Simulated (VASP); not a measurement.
# CaO in VASP: relaxation of the atoms with LDA

Aim: the relaxation of the atoms of CaO with LDA.

Program: VASP 6.6.1. These are calculated values, not measurements. Logs are shortened: lines on timing, memory, paths and dates and some standing lists are left out, and cuts for length are marked.

## (1) Starting point

The cell holds a slab with vacuum, 8 atoms: a = 3.336 Å, b = 3.336 Å, c = 27.325 Å, α = 90.00°, β = 90.00°, γ = 90.00°.

The cell was built by a generator and needn't be a form met in nature.

## (2) Relaxation of the atoms, LDA

File INCAR:

```
SYSTEM = CaO
  PREC = Accurate
  ENCUT = 520
  EDIFF = 1E-6
  ISMEAR = 0
  SIGMA = 0.05
  LREAL = .FALSE.
  LASPH = .TRUE.
  NELM = 120
  ALGO = Normal
  ISIF = 2
  LWAVE = .FALSE.
  LCHARG = .FALSE.
  LDIPOL = .TRUE.
  IDIPOL = 3
  DIPOL = 0.5 0.5 0.500
  GGA = CA
  IBRION = 2
  NSW = 90
  EDIFFG = -0.02
  KPAR = 2
```

File KPOINTS:

```
Automatic mesh
0
G
  10 10 1
  0 0 0
```

File POSCAR:

```
CaO
1.0
    3.3359035100      0.0000000000      0.0000000000
    0.0000000000      3.3359035100      0.0000000000
    0.0000000000      0.0000000000     27.3251892100
Ca O
4 4
Direct
    0.0000000000      0.0000000000      0.3705128800
    0.5000000000      0.5000000000      0.4568376300
    0.0000000000      0.0000000000      0.5431623700
    0.5000000000      0.5000000000      0.6294871200
    0.5000000000      0.5000000000      0.3705128800
    0.0000000000      0.0000000000      0.4568376300
    0.5000000000      0.5000000000      0.5431623700
    0.0000000000      0.0000000000      0.6294871200
```

Potentials or basis: VASP PAW LDA potentials, release 64 (Ca_sv, O).

Launch:

```console
> cat potpaw_LDA.64/Ca_sv/POTCAR potpaw_LDA.64/O/POTCAR > POTCAR
> mpirun -np 2 vasp_std > vasp.out
```

OUTCAR:

```text
SYSTEM = CaO
   PREC = Accurate
   ENCUT = 520
   EDIFF = 1E-6
   ISMEAR = 0
   LREAL = .FALSE.
   LASPH = .TRUE.
   NELM = 120
   ISIF = 2
   GGA = CA
   IBRION = 2
   NSW = 90
   EDIFFG = -0.02

 ion  position               nearest neighbor table
   1  0.000  0.000  0.371-   5 2.36   5 2.36   5 2.36   5 2.36   6 2.36
   2  0.500  0.500  0.457-   7 2.36   6 2.36   6 2.36   6 2.36   6 2.36   5 2.36
   3  0.000  0.000  0.543-   6 2.36   7 2.36   7 2.36   7 2.36   7 2.36   8 2.36
   4  0.500  0.500  0.629-   8 2.36   8 2.36   8 2.36   8 2.36   7 2.36
   5  0.500  0.500  0.371-   1 2.36   1 2.36   1 2.36   1 2.36   2 2.36
   6  0.000  0.000  0.457-   3 2.36   2 2.36   2 2.36   2 2.36   2 2.36   1 2.36
   7  0.500  0.500  0.543-   2 2.36   3 2.36   3 2.36   3 2.36   3 2.36   4 2.36
   8  0.000  0.000  0.629-   4 2.36   4 2.36   4 2.36   4 2.36   3 2.36

  LATTYP: Found a simple tetragonal cell.
 ALAT       =     3.3359035100
 C/A-ratio  =     8.1912408821

  Lattice vectors:

 A1 = (   3.3359035100,   0.0000000000,   0.0000000000)
 A2 = (   0.0000000000,   3.3359035100,   0.0000000000)
 A3 = (   0.0000000000,   0.0000000000,  27.3251892100)

Analysis of symmetry for initial positions (statically):
=====================================================================
 Subroutine PRICEL returns:
 Original cell was already a primitive cell.

 Routine SETGRP: Setting up the symmetry group for a
 simple tetragonal supercell.

 Subroutine GETGRP returns: Found 16 space group operations
 (whereof  8 operations were pure point group operations)
 out of a pool of 16 trial point group operations.

The static configuration has the point symmetry C_4v.
 The point group associated with its full space group is D_4h.

Analysis of symmetry for dynamics (positions and initial velocities):
=====================================================================
 Subroutine PRICEL returns:
 Original cell was already a primitive cell.

 Routine SETGRP: Setting up the symmetry group for a
 simple tetragonal supercell.

 Subroutine GETGRP returns: Found 16 space group operations
 (whereof  8 operations were pure point group operations)
 out of a pool of 16 trial point group operations.

The dynamic configuration has the point symmetry C_4v.
 The point group associated with its full space group is D_4h.

 Subroutine INISYM returns: Found 16 space group operations
 (whereof  8 operations are pure point group operations),
 and found     1 'primitive' translations

----------------------------------------------------------------------------------------

                                     Primitive cell

  volume of cell :     304.0816

  direct lattice vectors                    reciprocal lattice vectors
     3.335903510  0.000000000  0.000000000     0.299768862  0.000000000  0.000000000
     0.000000000  3.335903510  0.000000000     0.000000000  0.299768862  0.000000000
     0.000000000  0.000000000 27.325189210     0.000000000  0.000000000  0.036596270

  length of vectors
     3.335903510  3.335903510 27.325189210     0.299768862  0.299768862  0.036596270

  position of ions in fractional coordinates (direct lattice)
     0.000000000  0.000000000  0.370512880
     0.500000000  0.500000000  0.456837630
     0.000000000  0.000000000  0.543162370
     0.500000000  0.500000000  0.629487120
     0.500000000  0.500000000  0.370512880
     0.000000000  0.000000000  0.456837630
     0.500000000  0.500000000  0.543162370
     0.000000000  0.000000000  0.629487120

  ion indices of the primitive-cell ions
   primitive index   ion index
                 1           1
                 2           2
                 3           3
                 4           4
                 5           5
                 6           6
                 7           7
                 8           8

----------------------------------------------------------------------------------------

 KPOINTS: Automatic mesh

Automatic generation of k-mesh.
 Grid dimensions read from file:
 generate k-points for:   10   10    1

 Generating k-lattice:

  Cartesian coordinates                     Fractional coordinates (reciprocal lattice)
     0.029976886  0.000000000  0.000000000     0.100000000  0.000000000  0.000000000
     0.000000000  0.029976886  0.000000000     0.000000000  0.100000000  0.000000000
     0.000000000  0.000000000  0.036596270     0.000000000  0.000000000  1.000000000

  Length of vectors
     0.029976886  0.029976886  0.036596270

  Shift w.r.t. Gamma in fractional coordinates (k-lattice)
     0.000000000  0.000000000  0.000000000

 Subroutine IBZKPT returns following result:
 ===========================================

 Found     21 irreducible k-points:

 Following reciprocal coordinates:
            Coordinates               Weight
  0.000000  0.000000  0.000000      1.000000
  0.100000  0.000000  0.000000      4.000000
  0.200000  0.000000  0.000000      4.000000
  0.300000  0.000000  0.000000      4.000000
  0.400000  0.000000  0.000000      4.000000
  0.500000  0.000000  0.000000      2.000000
[... 13 lines left out ...]
  0.500000  0.400000  0.000000      4.000000
  0.500000  0.500000  0.000000      1.000000
   k-points           NKPTS =     21   k-points in BZ     NKDIM =     21   number of bands    NBANDS=     38
   number of dos      NEDOS =    301   number of ions     NIONS =      8
   total plane-waves  NPLWV = 164640
   dimension x,y,z NGX =    28 NGY =   28 NGZ =  210
   dimension x,y,z NGXF=    56 NGYF=   56 NGZF=  420
   ions per type =               4   4
   NGX,Y,Z   is equivalent  to a cutoff of  13.95, 13.95, 12.78 a.u.
   NGXF,Y,Z  is equivalent  to a cutoff of  27.91, 27.91, 25.55 a.u.
 SYSTEM =  CaO
   PREC   = accura    normal or accurate (medium, high low for compatibility)
   ISTART =      0    job   : 0-new  1-cont  2-samecut
   ICHARG =      2    charge: 1-file 2-atom 10-const
   ISPIN  =      1    spin polarized calculation?
   LNONCOLLINEAR =      F non collinear calculations
   LSORBIT =      F    spin-orbit coupling
   LASPH  =      T    aspherical Exc in radial PAW
   ENCUT  =  520.0 eV  38.22 Ry    6.18 a.u.   6.20  6.20 50.81*2*pi/ulx,y,z
   NELM   =    120;   NELMIN=  2; NELMDL= -5     # of ELM steps
   EDIFF  = 0.1E-05   stopping-criterion for ELM
   LREAL  =      F    real-space projection
   EDIFFG = -.2E-01   stopping-criterion for IOM
   NSW    =     90    number of steps for IOM
   IBRION =      2    ionic relax: 0-MD 1-quasi-New 2-CG
   NFREE  =      1    steps in history (QN), initial steepest desc. (CG)
   ISIF   =      2    stress and relaxation
   ISYM   =      2    0-nonsym 1-usesym 2-fastsym
   POTIM  = 0.5000    time-step for ionic-motion
   TEBEG  =    0.0;   TEEND  =   0.0 temperature during run
   PSTRESS=    0.0 pullay stress
   NELECT =      64.0000    total number of electrons
   NUPDOWN=      -1.0000    fix difference up-down
   EMIN   =  10.00;   EMAX   =-10.00  energy-range for DOS
   EFERMI =   0.00;   METHOD = LEGACY
   ISMEAR =     0;   SIGMA  =   0.05  broadening in eV -4-tet -1-fermi 0-gaus
   EFERMI_NEDOS =   21; number of points for ismear=-14 and -15
   IALGO  =     38    algorithm
   IMIX   =      4    mixing-type and parameters
     AMIX     =   0.40;   BMIX     =  1.00
     AMIX_MAG =   1.60;   BMIX_MAG =  1.00
  volume/ion in A,a.u.               =      38.01       256.51
  Fermi-wavevector in a.u.,A,eV,Ry     =   0.973804  1.840222 12.902320  0.948294
  Thomas-Fermi vector in A             =   2.104213
   LORBIT       =      0    0 simple, 1 ext, 2 COOP (PROOUT), +10 PAW based schemes
   GGA     = CA    functional components
   LHFCALC =     F    Hartree Fock is set to
   AEXX    =    0.0000 exact exchange contribution
   IVDW    =     0    specifies the selected vdW correction
   LEPSILON=     F    determine dielectric tensor
   LRPA    =     F    only Hartree local field effects (RPA)
 conjugate gradient relaxation of ions
 non-spin polarized calculation
 Gauss-broadening in eV      SIGMA  =   0.05
  energy-cutoff  :      520.00
  volume of cell :      304.08
 maximum number of plane-waves:      8248
 NGX is ok and might be reduce to    28
   NGX = 13   NGY = 13   NGZ =101

 dipolmoment           0.000000      0.000000     -0.000000 electrons x Angstroem

--------------------------------------- Ionic step        1  -------------------------------------------

 number of electron      64.0000008 magnetization

 Free energy of the ion-electron system (eV)
  ---------------------------------------------------
  ext. energy  EPLUGINS =         0.00000000
  ---------------------------------------------------
  free energy    TOTEN  =       -55.69196633 eV

  energy without entropy =      -55.69196633  energy(sigma->0) =      -55.69196633

------------------------ aborting loop because EDIFF is reached ----------------------------------------

  FORCE on cell =-STRESS in cart. coord.  units (eV):
  Direction    XX          YY          ZZ          XY          YZ          ZX
  --------------------------------------------------------------------------------------
  -------------------------------------------------------------------------------------
  Total       -3.1469739     -3.1469739     -1.3220132      0.0000000      0.0000000      0.0000000
  in kB      -16.5811096    -16.5811096     -6.9655631      0.0000000      0.0000000      0.0000000
  external PRESSURE =     -13.3759275 kB  Pullay stress =       0.0000000 kB
[... 321 lines left out ...]
  energy  without entropy=      -55.7105008232  energy(sigma->0) =      -55.71050082

--------------------------------------- Ionic step        9  -------------------------------------------

 number of electron      64.0000005 magnetization

 dipolmoment           0.000000      0.000000      0.000000 electrons x Angstroem

 Free energy of the ion-electron system (eV)
  ---------------------------------------------------
  ext. energy  EPLUGINS =         0.00000000
  ---------------------------------------------------
  free energy    TOTEN  =       -55.71079643 eV

  energy without entropy =      -55.71079643  energy(sigma->0) =      -55.71079643

 E-fermi :  -1.6861     XC(G=0):  -4.4210

 val. band max:       -1.9929367650   @ k =   0.0000   0.0000   0.0000
 cond. band min:       1.0669307424   @ k =   0.0000   0.0000   0.0000
 fundamental gap:      3.0598675074
 Fermi energy:        -1.6860981926

 k-point     1 :       0.0000    0.0000    0.0000
  band No.  band energies     occupation
      1     -39.2924      2.00000
      2     -39.2914      2.00000
      3     -38.8485      2.00000
      4     -38.7565      2.00000
      5     -21.0024      2.00000
      6     -20.9582      2.00000
[... 850 lines left out ...]
     37       4.5665      0.00000
     38       4.5665      0.00000

------------------------ aborting loop because EDIFF is reached ----------------------------------------

 vacuum level on the upper side and lower side of the slab       (xc-potential included)        -0.106        -0.106

  FORCE on cell =-STRESS in cart. coord.  units (eV):
  Direction    XX          YY          ZZ          XY          YZ          ZX
  --------------------------------------------------------------------------------------
  -------------------------------------------------------------------------------------
  Total       -2.8245268     -2.8245268     -0.1070510      0.0000000      0.0000000      0.0000000
  in kB      -14.8821658    -14.8821658     -0.5640415      0.0000000      0.0000000      0.0000000
  external PRESSURE =     -10.1094577 kB  Pullay stress =       0.0000000 kB

 VOLUME and BASIS-vectors are now :
 -----------------------------------------------------------------------------
  energy-cutoff  :      520.00
  volume of cell :      304.08
      direct lattice vectors                 reciprocal lattice vectors
     3.335903510  0.000000000  0.000000000     0.299768862  0.000000000  0.000000000
     0.000000000  3.335903510  0.000000000     0.000000000  0.299768862  0.000000000
     0.000000000  0.000000000 27.325189210     0.000000000  0.000000000  0.036596270
[... 14 lines left out ...]
  FREE ENERGIE OF THE ION-ELECTRON SYSTEM (eV)
  ---------------------------------------------------
  free  energy   TOTEN  =       -55.7107964332 eV

  energy  without entropy=      -55.7107964332  energy(sigma->0) =      -55.71079643

 reached required accuracy - stopping structural energy minimisation

 vacuum level on the upper side and lower side of the slab         2.344         2.344
```

Run time: 9.5 min. Hardware: 2 MPI ranks of Intel Xeon 6975P-C (Granite Rapids), shared host; peak memory 0.45 GiB.

What came out:

| Item | Value |
| --- | --- |
| Free energy | -55.7108 eV |
| Energy gained by relaxing | 2.4 meV/atom |
| Ionic steps | 9 |
| Largest force after relaxing | 0.020 eV/Å |
| Band gap on the k mesh | 3.06 eV, direct |

Forces in eV/Å, atoms in the order of the input:
```
Ca   0.000  0.000  0.017
Ca   0.000  0.000  0.006
Ca   0.000  0.000 -0.006
Ca   0.000  0.000 -0.017
O    0.000  0.000 -0.009
O    0.000  0.000 -0.020
O    0.000  0.000  0.020
O    0.000  0.000  0.009
```

The path:
| step | energy change (eV) | largest force (eV/Å) | pressure (GPa) |
| --- | --- | --- | --- |
| 1 | 0.0000 | 0.2862 | -1.34 |
| 2 | -0.0099 | 0.1619 | -1.30 |
| 3 | -0.0147 | 0.1312 | -1.24 |
| 4 | -0.0169 | 0.0515 | -1.18 |
| 5 | -0.0169 | 0.0591 | -1.17 |
| 6 | -0.0176 | 0.0468 | -1.14 |
| 7 | -0.0185 | 0.0386 | -1.05 |
| 8 | -0.0185 | 0.0400 | -1.03 |
| 9 | -0.0188 | 0.0198 | -1.01 |

Final structure:
```
Ca O
1.0
     3.33590    0.00000    0.00000
     0.00000    3.33590    0.00000
     0.00000    0.00000   27.32519
Ca O
4 4
Cartesian
  0.0000 3.3359 10.1488
  1.6680 1.6680 12.4829
  0.0000 0.0000 14.8423
  1.6680 1.6680 17.1764
  1.6680 1.6680 10.1784
  0.0000 0.0000 12.4674
  1.6680 1.6680 14.8578
  0.0000 3.3359 17.1468
```
